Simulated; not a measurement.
# F started on an O site in rutile TiO2, 72 atoms, charge +1

These are results of the unnamed code, DFT, HSE06, PAW, plane waves, not measurements.

Input:

```yaml
crystal:
  lattice:
    - [9.182828, 0.000000, 0.000000]
    - [0.000000, 9.182828, 0.000000]
    - [0.000000, 0.000000, 8.816612]
  atoms:
    - { symbol: Ti, position: [0.993429, 0.007682, 0.999763] }
    - { symbol: Ti, position: [0.004196, 0.995399, 0.330843] }
    - { symbol: Ti, position: [0.004740, 0.995932, 0.668814] }
    - { symbol: Ti, position: [0.000586, 0.496489, 0.000873] }
    - { symbol: Ti, position: [0.000534, 0.502314, 0.333937] }
    - { symbol: Ti, position: [0.000188, 0.500778, 0.667115] }
    - { symbol: Ti, position: [0.504308, 0.000002, 0.999828] }
    - { symbol: Ti, position: [0.499282, 0.000809, 0.333661] }
    - { symbol: Ti, position: [0.498843, 0.999468, 0.666743] }
    - { symbol: Ti, position: [0.508005, 0.494100, 0.999828] }
    - { symbol: Ti, position: [0.489038, 0.509597, 0.323906] }
    - { symbol: Ti, position: [0.490003, 0.510582, 0.675682] }
    - { symbol: Ti, position: [0.251068, 0.248703, 0.166995] }
    - { symbol: Ti, position: [0.249455, 0.251092, 0.500711] }
    - { symbol: Ti, position: [0.251936, 0.249758, 0.834033] }
    - { symbol: Ti, position: [0.246652, 0.755139, 0.164726] }
    - { symbol: Ti, position: [0.250046, 0.750484, 0.499952] }
    - { symbol: Ti, position: [0.245522, 0.753914, 0.835119] }
    - { symbol: Ti, position: [0.749792, 0.251851, 0.168652] }
    - { symbol: Ti, position: [0.762985, 0.237451, 0.499796] }
    - { symbol: Ti, position: [0.748752, 0.250867, 0.830939] }
    - { symbol: Ti, position: [0.751032, 0.749697, 0.167600] }
    - { symbol: Ti, position: [0.748053, 0.749616, 0.500548] }
    - { symbol: Ti, position: [0.752889, 0.749766, 0.833871] }
    - { symbol: O, position: [0.151636, 0.153121, 0.999856] }
    - { symbol: O, position: [0.153058, 0.151321, 0.333175] }
    - { symbol: O, position: [0.153044, 0.151440, 0.666464] }
    - { symbol: O, position: [0.152717, 0.653071, 0.999884] }
    - { symbol: O, position: [0.153237, 0.652446, 0.332986] }
    - { symbol: O, position: [0.153308, 0.652198, 0.666531] }
    - { symbol: O, position: [0.652289, 0.153646, 0.999761] }
    - { symbol: O, position: [0.652293, 0.153851, 0.334099] }
    - { symbol: O, position: [0.652704, 0.153467, 0.665561] }
    - { symbol: O, position: [0.653198, 0.650804, 0.999784] }
    - { symbol: O, position: [0.651181, 0.651419, 0.333772] }
    - { symbol: O, position: [0.651081, 0.651466, 0.665947] }
    - { symbol: O, position: [0.349816, 0.347427, 0.999891] }
    - { symbol: O, position: [0.348992, 0.349438, 0.333951] }
    - { symbol: O, position: [0.349047, 0.349358, 0.665820] }
    - { symbol: O, position: [0.347566, 0.847824, 0.999765] }
    - { symbol: O, position: [0.348345, 0.847275, 0.333055] }
    - { symbol: O, position: [0.348113, 0.847312, 0.666673] }
    - { symbol: O, position: [0.846867, 0.348341, 0.999862] }
    - { symbol: O, position: [0.846905, 0.347905, 0.334138] }
    - { symbol: O, position: [0.846600, 0.348243, 0.665484] }
    - { symbol: O, position: [0.847587, 0.849099, 0.999909] }
    - { symbol: O, position: [0.849086, 0.847453, 0.333266] }
    - { symbol: O, position: [0.849142, 0.847420, 0.666511] }
    - { symbol: O, position: [0.098171, 0.402104, 0.166601] }
    - { symbol: O, position: [0.097701, 0.401688, 0.499671] }
    - { symbol: O, position: [0.098248, 0.402108, 0.832889] }
    - { symbol: O, position: [0.097574, 0.903199, 0.165011] }
    - { symbol: O, position: [0.099006, 0.901513, 0.499780] }
    - { symbol: O, position: [0.097449, 0.903080, 0.834582] }
    - { symbol: O, position: [0.596980, 0.403618, 0.169192] }
    - { symbol: O, position: [0.596927, 0.403549, 0.830359] }
    - { symbol: O, position: [0.598569, 0.902213, 0.166586] }
    - { symbol: O, position: [0.598821, 0.902718, 0.499714] }
    - { symbol: O, position: [0.598557, 0.902338, 0.832948] }
    - { symbol: O, position: [0.402723, 0.097978, 0.166472] }
    - { symbol: O, position: [0.402426, 0.097648, 0.499774] }
    - { symbol: O, position: [0.402614, 0.097889, 0.833017] }
    - { symbol: O, position: [0.401973, 0.598347, 0.164154] }
    - { symbol: O, position: [0.403710, 0.597017, 0.499779] }
    - { symbol: O, position: [0.402114, 0.598488, 0.835371] }
    - { symbol: O, position: [0.902166, 0.098205, 0.168139] }
    - { symbol: O, position: [0.904633, 0.095869, 0.499780] }
    - { symbol: O, position: [0.902432, 0.098450, 0.831456] }
    - { symbol: O, position: [0.902636, 0.598001, 0.166345] }
    - { symbol: O, position: [0.902786, 0.598119, 0.499775] }
    - { symbol: O, position: [0.902598, 0.597975, 0.833034] }
    - { symbol: F, position: [0.599346, 0.401054, 0.499797] }
  symmetry: { detect: false }
kpoints:
  mp_grid: { grid: [1, 1, 1], shift: [0.25, 0.25, 0.25] }
hamiltonian:
  xc: hse06
total_charge: 1
scf:
  occupations: { method: fermi_dirac, width: 0.01 }
output:
  forces: true
  eigenvalues: true
  populations: true
  charged_corrections: { epsilon: 100 }
  eigenstates: { kpoints: [[0.25, 0.25, 0.25]], e_range: [-6.0, 6.0], localisation: true }
  write_density: true
  write_potential: true
  elf: true
  volumetric_format: npy
```

Command:

```sh
dft run in.yaml --threads 8 --pin off --max-ram 17100MiB --runs-dir r --events-out ev --progress --plain
```

The program printed, less machine lines and repeats, with […] for rows cut from tables:

```
Pseudopotentials: kind: paw
Functional definition: HSE06
  parameter a = 0.25
  parameter omega = 0.11/bohr
  exchange = pbe_x - a*pbe_x_sr(omega) + a*exact_x_sr(omega)
  correlation = pbe_c
Crystal: 72 atoms, lattice volume = 743.455 Å³
Basis set: ecut = 420 eV, 14577 PW (Γ), exchange–correlation on 128×128×120 points (8 copies of the dense FFT grid, shifted against one another)
Bands: 360, of which v1, the nominal top of the filled ones, is band 288 counted from 1 (287 counted from 0)
Symmetry: 1 space group operations
k-points: 1
Non-local potential: Ti, projectors of the file, l = 0: 3, l = 1: 2, l = 2: 3, l = 3: 1
Non-local potential: O, projectors of the file, l = 0: 2, l = 1: 2, l = 2: 1
Non-local potential: F, projectors of the file, l = 0: 2, l = 1: 2, l = 2: 1
PAW form: soft (Blöchl's): semilocal exchange-correlation on the pseudo side does not see the compensation charge
PAW frozen core: Ti, regenerated for the run's functional, and the local potential with it (the file was generated under x = pbe(κ = 0.804, μ = 0.2195149727645171), c = pbe(β = 0.06672455060314922))
PAW frozen core: O, regenerated for the run's functional, and the local potential with it (the file was generated under x = pbe(κ = 0.804, μ = 0.2195149727645171), c = pbe(β = 0.06672455060314922))
PAW frozen core: F, regenerated for the run's functional, and the local potential with it (the file was generated under x = pbe(κ = 0.804, μ = 0.2195149727645171), c = pbe(β = 0.06672455060314922))
PAW one-centre angular grid: Ti, 590 points (default); XC on 64 Gauss nodes
PAW one-centre angular grid: O, 110 points (default); XC on 96 Gauss nodes
PAW one-centre angular grid: F, 110 points (default); XC on 64 Gauss nodes
Initial density: superposition of atomic densities (neutral atoms scaled as one to the charged cell's electrons: chi_scale 0, normalization atom), corrected by the library's trained network
Initial wavefunctions: pseudopotential atomic-orbital guess
Functional: x = pbe(κ = 0.804, μ = 0.2195149727645171), c = pbe(β = 0.06672455060314922), warm-up for x = pbe(κ = 0.804, μ = 0.2195149727645171) + 0.25 (exact − pbe) at short range (hse, ω = 0.20786987370883472 Å⁻¹), c = pbe(β = 0.06672455060314922); HSE06 as pw.x's `hse` composes it (authors' and Libxc's form: `xc: wpbeh`)
SCF iter   1: F=—  HF=-87579.622197 eV  |F-HF|=—  |Δ(HF+E_count)|=         —  Δρ=4.16e-3  dr2=1.40e-1  ethr=1.77e-3  ⟨swp⟩=5.0  Hψ=1463  notcnv=0
preconditioner: auto → none  [insulator: Δε(μ)=2.192 eV  Ē_g=9.532 eV  σ=0.010 eV  W_gap=1.00  n_scr=234 (ndim 8)  ℏωp=26.7 eV  f_vac=0.018  D(μ)=0.00/eV (n_scr^D=0)]
SCF iter   2: F=—  HF=-87579.658172 eV  |F-HF|=—  |Δ(HF+E_count)|=   3.60e-2  Δρ=5.25e-3  dr2=2.76e-1  ethr=2.43e-5  ⟨swp⟩=5.0  Hψ=1312  notcnv=0
SCF iter   3: F=—  HF=-87579.618175 eV  |F-HF|=—  |Δ(HF+E_count)|=   4.00e-2  Δρ=1.44e-3  dr2=3.00e-2  ethr=2.43e-5  ⟨swp⟩=5.0  Hψ=1130  notcnv=0
SCF iter   4: F=—  HF=-87579.619583 eV  |F-HF|=—  |Δ(HF+E_count)|=   1.41e-3  Δρ=1.11e-3  dr2=1.84e-2  ethr=5.20e-6  ⟨swp⟩=5.0  Hψ=1037  notcnv=0
iter 5 solved again at ethr=1.69e-7 eV; its pass at ethr=3.20e-6 eV (dr2=9.75e-4 eV) is discarded
SCF iter   5: F=—  HF=-87579.617504 eV  |F-HF|=—  |Δ(HF+E_count)|=   2.08e-3  Δρ=3.43e-4  dr2=5.20e-4  ethr=1.69e-7  ⟨swp⟩=4.0  Hψ=1708  notcnv=0
eigensolver tolerance schedule: the retry pair's looser diagonalisation over-reported the residual by 0.88 of it (diagonalisation noise at 0.97 of the residual, at the tolerance the schedule requests for it); recorded, not acted on — ethr = c·dr2/N_el stays at c = 1.0e-1
SCF iter   6: F=—  HF=-87579.618207 eV  |F-HF|=—  |Δ(HF+E_count)|=   7.04e-4  Δρ=2.48e-4  dr2=7.92e-4  ethr=9.03e-8  ⟨swp⟩=4.0  Hψ=961  notcnv=0
SCF iter   7: F=-87579.618186 eV  HF=-87579.618189 eV  |F-HF|=2.57e-6  |Δ(HF+E_count)|=   1.80e-5  Δρ=5.68e-5  dr2=1.87e-5  ethr=9.03e-8  ⟨swp⟩=4.0  Hψ=762  notcnv=0
SCF 1 stopped early in 7 iterations: F = -87579.618186 eV  dr2 = 1.87e-5
  greatest PAW one-centre occupation: 0.999 electrons in one spin orbital (limit 2), on the Ti atom at site 1 (counted from 0), in its partial waves of l = 0
Initial density: handed on by an earlier stage of this run
Initial wavefunctions: those handed on with the density
Functional: x = pbe(κ = 0.804, μ = 0.2195149727645171) + 0.25 (exact − pbe) at short range (hse, ω = 0.20786987370883472 Å⁻¹), c = pbe(β = 0.06672455060314922); HSE06 as pw.x's `hse` composes it (authors' and Libxc's form: `xc: wpbeh`)
Exchange kernel: α = 0.2500, screened, ω = 0.2079 Å⁻¹, Wigner–Seitz truncation, v(0) = 853.4098 eV·Å³, q-mesh 1×1×1, nearest image of the exchange supercell L = 8.82 Å, pair-density grid 45×45×45, without the augmentation charges, whose exchange is taken in its separable form (sized by the pseudopotential files, 64×64×60 at the most), smooth part of the exchange summed in real space on grids 42×52
Frozen-core exchange: fock
SCF iter   1: F=—  HF=-87565.481035 eV  |F-HF|=—  |Δ(HF+E_count)|=         —  Δρ=3.59e-2  dr2=1.32e1  ethr=3.24e-8  ⟨swp⟩=8.0  Hψ=2247  notcnv=0
preconditioner: auto → none  [insulator: Δε(μ)=4.619 eV  Ē_g=12.581 eV  σ=0.010 eV  W_gap=1.00  n_scr=234 (ndim 8)  ℏωp=26.7 eV  f_vac=0.020  D(μ)=0.00/eV (n_scr^D=0)]
SCF iter   2: F=—  HF=-87563.885663 eV  |F-HF|=—  |Δ(HF+E_count)|=    1.60e0  Δρ=3.63e-2  dr2=9.63e0  ethr=3.24e-8  ⟨swp⟩=7.0  Hψ=1995  notcnv=0
SCF iter   3: F=—  HF=-87561.908752 eV  |F-HF|=—  |Δ(HF+E_count)|=    1.98e0  Δρ=5.05e-3  dr2=2.65e-1  ethr=3.24e-8  ⟨swp⟩=6.0  Hψ=1875  notcnv=0
SCF iter   4: F=—  HF=-87562.484524 eV  |F-HF|=—  |Δ(HF+E_count)|=   5.76e-1  Δρ=4.55e-3  dr2=2.25e-1  ethr=3.24e-8  ⟨swp⟩=6.0  Hψ=1762  notcnv=0
SCF iter   5: F=—  HF=-87562.434913 eV  |F-HF|=—  |Δ(HF+E_count)|=   4.96e-2  Δρ=1.50e-3  dr2=4.44e-2  ethr=3.24e-8  ⟨swp⟩=6.0  Hψ=1632  notcnv=0
SCF iter   6: F=—  HF=-87562.427753 eV  |F-HF|=—  |Δ(HF+E_count)|=   7.16e-3  Δρ=6.83e-4  dr2=1.88e-3  ethr=3.24e-8  ⟨swp⟩=5.0  Hψ=1530  notcnv=0
SCF iter   7: F=—  HF=-87562.434812 eV  |F-HF|=—  |Δ(HF+E_count)|=   7.06e-3  Δρ=4.09e-4  dr2=1.37e-3  ethr=3.24e-8  ⟨swp⟩=5.0  Hψ=1385  notcnv=0
SCF iter   8: F=—  HF=-87562.434548 eV  |F-HF|=—  |Δ(HF+E_count)|=   2.64e-4  Δρ=1.33e-4  dr2=3.20e-4  ethr=3.24e-8  ⟨swp⟩=4.0  Hψ=1155  notcnv=0
SCF iter   9: F=-87562.434466 eV  HF=-87562.434484 eV  |F-HF|=1.84e-5  |Δ(HF+E_count)|=   6.40e-5  Δρ=4.50e-5  dr2=2.80e-5  ethr=3.24e-8  ⟨swp⟩=3.0  Hψ=764  notcnv=0
SCF 2 stopped early in 9 iterations: F = -87562.434466 eV  dr2 = 2.80e-5
  Residual-converged pass: ⟨swp⟩=4.0  Hψ=1079  notcnv=0  max |occ|·‖R‖ = 3.8e-6 eV (tolerance 6.7e-6 eV)  dr2=2.71e-5  dr2_onsite=1.79e-6  max |Δocc| = 0.0e0
  greatest PAW one-centre occupation: 1.000 electrons in one spin orbital (limit 2), on the Ti atom at site 1 (counted from 0), in its partial waves of l = 0
hybrid outer 1: dexx = +6.509e-1 eV, tail = 1.03e-3 eV
SCF iter   1: F=—  HF=-87562.421845 eV  |F-HF|=—  |Δ(HF+E_count)|=         —  Δρ=1.36e-4  dr2=1.05e-4  ethr=8.98e-7  ⟨swp⟩=6.0  Hψ=1002  notcnv=0
preconditioner: auto → none  [insulator: Δε(μ)=3.777 eV  Ē_g=11.835 eV  σ=0.010 eV  W_gap=1.00  n_scr=234 (ndim 8)  ℏωp=26.7 eV  f_vac=0.022  D(μ)=0.00/eV (n_scr^D=0)]
SCF iter   2: F=—  HF=-87562.421825 eV  |F-HF|=—  |Δ(HF+E_count)|=   1.98e-5  Δρ=4.13e-5  dr2=1.22e-5  ethr=1.69e-8  ⟨swp⟩=4.0  Hψ=895  notcnv=0
SCF iter   3: F=—  HF=-87562.421856 eV  |F-HF|=—  |Δ(HF+E_count)|=   3.07e-5  Δρ=2.61e-5  dr2=4.14e-6  ethr=1.56e-9  ⟨swp⟩=4.0  Hψ=1242  notcnv=0
SCF iter   4: F=—  HF=-87562.421855 eV  |F-HF|=—  |Δ(HF+E_count)|=   2.58e-7  Δρ=1.66e-5  dr2=3.11e-6  ethr=6.86e-10  ⟨swp⟩=4.0  Hψ=928  notcnv=0
SCF iter   5: F=—  HF=-87562.421855 eV  |F-HF|=—  |Δ(HF+E_count)|=   6.91e-7  Δρ=4.06e-6  dr2=2.68e-7  ethr=5.07e-10  ⟨swp⟩=3.0  Hψ=714  notcnv=0
SCF iter   6: F=—  HF=-87562.421857 eV  |F-HF|=—  |Δ(HF+E_count)|=   1.91e-6  Δρ=8.08e-6  dr2=4.43e-7  ethr=1.89e-11  ⟨swp⟩=5.0  Hψ=1364  notcnv=0
SCF iter   7: F=—  HF=-87562.421856 eV  |F-HF|=—  |Δ(HF+E_count)|=   1.12e-7  Δρ=1.54e-6  dr2=4.46e-8  ethr=1.89e-11  ⟨swp⟩=4.0  Hψ=1005  notcnv=0
SCF iter   8: F=-87562.421857 eV  HF=-87562.421857 eV  |F-HF|=2.52e-8  |Δ(HF+E_count)|=   1.55e-7  Δρ=2.37e-6  dr2=3.27e-8  ethr=4.24e-12 (applied; sched 3.11e-12)  ⟨swp⟩=7.0  Hψ=1174  notcnv=0  defer=1
SCF 3 converged in 8 iterations: F = -87562.421857 eV  dr2 = 3.27e-8
  Residual-converged pass: ⟨swp⟩=2.0  Hψ=648  notcnv=0  max |occ|·‖R‖ = 1.0e-6 eV (tolerance 2.7e-6 eV)  dr2=3.28e-8  dr2_onsite=3.07e-9  max |Δocc| = 0.0e0
hybrid outer 2: dexx = +4.339e-5 eV, tail = 2.96e-7 eV, Δε = 3.48e-3 eV (about 6.46e-5 eV left of the loop's levels), ΔF = 1.13e-2 eV/Å (tail 9.17e-4)
NSCF: frozen V_eff on 1 k-points
hybrid SCF converged: 2 outer / 17 inner (+7 warm-up), last move |dexx| = 4.34e-5 eV, tail = 2.96e-7 eV
Stability not checked: this state was not tested for a lower state beside it, because the functional holds exact exchange (a hybrid, or Hartree-Fock), whose exchange loop this test does not read (fock_operator; see scf.lower_state_search)
Free energy (F): -87562.421858 eV
Harris-Foulkes:  -87562.421858 eV  (|F-HF|=2.52e-8)
Internal energy: -87562.421858 eV  (E = F + TS)
E sigma→0 (E₀):  -87562.421858 eV
Fermi energy:    9.948626 eV
--- Per-component energies (eV) ---
  E_band       = -6046.488811
  E_kinetic    = 15027.580631
  E_local      = -36863.822315  (includes V_loc(G=0)·N_el)
  E_nonlocal   = 2246.819896
  E_hartree    = 13986.468780
  E_xc         = -4760.251734
  E_vxc        = -5976.623076  (∫ρ·V_xc dr)
  E_exx        = -1891.168443  (= α·E_x^exact, valence–valence)
  E_paw        = -31936.272365  (= ΣΔE_a)
  E_vpaw       = -4671.170201  (= ΣTr[D̂ρ^β])
  E_aug_tail   = 0.119312  (compensation charges beyond the density's cutoff)
  E_ewald      = -43366.485898
  E_core_change = -5.409725  (= ΣΔE_core)
  E_smearing   = -0.000000  (= −TS)
  E_closure    = 0.000002  (closes the sum)
  E_deformation_potential = 19.024125  (in the stress; not in F)
  Σ components = -87562.421858   (vs F -87562.421858, Δ=1.46e-11)
--- Forces (eV/Å), atoms counted from 1 ---
  atom   1  Ti     0.00025426     0.00579883     0.01173884
  atom   2  Ti     0.00227225    -0.00152470    -0.00933770
  atom   3  Ti     0.00484415     0.00182142    -0.00304260
  atom   4  Ti     0.02312254     0.01867892     0.00153576
  atom   5  Ti     0.01933207     0.01609294    -0.00383739
  atom   6  Ti     0.01827026     0.01947033    -0.00021974
  atom   7  Ti    -0.02603162    -0.01933121     0.00921893
  atom   8  Ti    -0.02902346    -0.01034576    -0.00897676
  atom   9  Ti    -0.02520216    -0.01284523     0.00758155
  atom  10  Ti     0.02241050    -0.00844639    -0.00184608
  atom  11  Ti    -0.08235400     0.09358325    -0.15625615
  atom  12  Ti    -0.07860524     0.09234579     0.15418610
  atom  13  Ti    -0.00951171    -0.02767353    -0.00783190
  atom  14  Ti    -0.03688634    -0.02751641    -0.00701633
  atom  15  Ti    -0.00633315    -0.02584534     0.01362954
  atom  16  Ti    -0.01503395     0.02501340    -0.03242001
  atom  17  Ti    -0.02241365     0.02734662    -0.00709191
  atom  18  Ti    -0.01770076     0.02111920     0.03737367
  atom  19  Ti     0.00779111    -0.01124156     0.00293063
  atom  20  Ti     0.13780896    -0.13648622    -0.00452963
  atom  21  Ti     0.00649878    -0.00439489     0.00128474
  atom  22  Ti     0.01528875     0.00411405    -0.02420667
  atom  23  Ti     0.02231874     0.03290286     0.00059112
  atom  24  Ti     0.01334282     0.00624877     0.01736897
  atom  25  O      0.09425667     0.10303866     0.00056206
  atom  26  O      0.10762541     0.10736484    -0.00838810
  atom  27  O      0.10146912     0.09894636     0.00019614
  atom  28  O      0.09437239     0.11494868    -0.00848441
  atom  29  O      0.08961204     0.09383155     0.00483731
  atom  30  O      0.09157826     0.09994771     0.00686876
  atom  31  O      0.09730675     0.09819319    -0.00572063
  atom  32  O      0.14244754     0.11448234     0.02799041
  atom  33  O      0.13053193     0.11913574    -0.02520610
  atom  34  O      0.08113523     0.07790008     0.00464839
  atom  35  O      0.07063842     0.06660633     0.01599850
  atom  36  O      0.06672901     0.06066332    -0.02697903
  atom  37  O     -0.09573215    -0.09580634    -0.00747562
  atom  38  O     -0.05817179    -0.06272507     0.00538542
  atom  39  O     -0.06362826    -0.06402194    -0.00983080
  atom  40  O     -0.11795393    -0.09842491     0.00333413
  atom  41  O     -0.10483529    -0.09599537    -0.00323461
  atom  42  O     -0.09320740    -0.09419055    -0.00323203
  atom  43  O     -0.09862412    -0.09885732     0.00469420
  atom  44  O     -0.11498819    -0.12947402     0.02218182
  atom  45  O     -0.10628021    -0.13774996    -0.02401505
  atom  46  O     -0.10247274    -0.09789020    -0.00682650
  atom  47  O     -0.09867289    -0.10399878    -0.01211156
  atom  48  O     -0.09616600    -0.09849329     0.00902616
  atom  49  O     -0.09084441     0.08805992    -0.01065379
  atom  50  O     -0.08016179     0.09006682     0.00888934
  atom  51  O     -0.09318236     0.08611634     0.00881190
  atom  52  O     -0.08629221     0.08103281     0.05764681
  atom  53  O     -0.08332424     0.08280146     0.00513295
  atom  54  O     -0.08464093     0.08065156    -0.05771149
  atom  55  O     -0.10754291     0.10843935    -0.06563171
  atom  56  O     -0.10801520     0.10727050     0.06896581
  atom  57  O     -0.09173299     0.09929964    -0.01157250
  atom  58  O     -0.08946046     0.07861490     0.00681856
  atom  59  O     -0.09775675     0.09980800     0.01094771
  atom  60  O      0.08297098    -0.07875515     0.01641355
  atom  61  O      0.09219269    -0.08176266     0.00150658
  atom  62  O      0.09224366    -0.08067284    -0.01450784
  atom  63  O      0.17459111    -0.17532719     0.17224771
  atom  64  O      0.09639461    -0.10366906     0.00214152
  atom  65  O      0.16934678    -0.17202302    -0.16524542
  atom  66  O      0.08798933    -0.08333555    -0.05064863
  atom  67  O     -0.03550027     0.03622429     0.00364841
  atom  68  O      0.08337026    -0.08906970     0.04799951
  atom  69  O      0.08551465    -0.09420285     0.02588808
  atom  70  O      0.08408562    -0.09345953     0.00016943
  atom  71  O      0.08346526    -0.08844221    -0.01649046
  atom  72  F     -0.04517555     0.04596133     0.00018434
  max |Σ_I F_I| component: 5.67e-5 eV/Å
--- Charged-cell corrections in eV (Makov–Payne, q = +1.000 e, ε = 100.000) ---
  F (periodic)     = -87562.421858  (uncorrected; the corrections below are reported, never added to it)
  E_corr1          = +0.022537  (monopole, q²α_M/2εL)
  F Makov-Payne    = -87562.399321  (F + E_corr1; no measured alignment; for a localised charge, not one spread in a band: unchecked)
--- Band table (eV) ---
  k-point 0: bands = ["-52.9390", "-52.9383", "-52.9194", "-52.9159", "-52.9061", "-52.8930", "-52.8866", "-52.8826", "-52.8766", "-52.8539", "-52.8467", "-52.8446", "-52.8304", "-52.8263", "-52.8243", "-52.8141", "-52.8053", "-52.8033", "-52.7992", "-52.7981", "-52.7797", "-52.7788", "-52.7599", "-52.7592", "-27.9349", "-27.8785", "-27.8032", "-27.7911", "-27.7606", "-27.7583", "-27.7252", "-27.7 …
--- Löwdin populations: 72 sites ---
  site symbol       q [e]
     0     Ti     10.4409
     1     Ti     10.4369
     2     Ti     10.4369
     3     Ti     10.4370
     4     Ti     10.4377
     5     Ti     10.4374
     6     Ti     10.4367
     7     Ti     10.4376
     8     Ti     10.4377
     9     Ti     10.4466
    10     Ti     10.4398
    11     Ti     10.4398
    12     Ti     10.4352
    13     Ti     10.4382
    14     Ti     10.4351
    15     Ti     10.4421
    16     Ti     10.4427
    17     Ti     10.4421
    18     Ti     10.4373
    19     Ti     10.4392
    20     Ti     10.4374
    21     Ti     10.4350
    22     Ti     10.4386
    23     Ti     10.4358
    24      O      6.7165
    25      O      6.7212
    26      O      6.7209
    27      O      6.7101
    28      O      6.7253
    29      O      6.7252
    30      O      6.7267
[…]
    42      O      6.7269
    43      O      6.7181
    44      O      6.7187
    45      O      6.7171
    46      O      6.7205
    47      O      6.7210
    48      O      6.7241
    49      O      6.7257
    50      O      6.7250
    51      O      6.7036
    52      O      6.7109
    53      O      6.7035
    54      O      6.7020
    55      O      6.7023
    56      O      6.7247
    57      O      6.7257
    58      O      6.7241
    59      O      6.7246
    60      O      6.7222
    61      O      6.7243
    62      O      6.6726
    63      O      6.7237
    64      O      6.6725
    65      O      6.7104
    66      O      6.6937
    67      O      6.7102
    68      O      6.7244
    69      O      6.7223
    70      O      6.7240
    71      F      7.5256
  spilling = 0.003890 (of n_electrons = 576.000000)
```

Absolute energies hang on the potentials; compare differences alone.

The atoms are those of an earlier PBEsol relaxation. One k point and one spin start were run, so the state needn't be the lowest, and an added charge can sit in a band of the host.

Time: 2.8 min of wall time on a shared host.
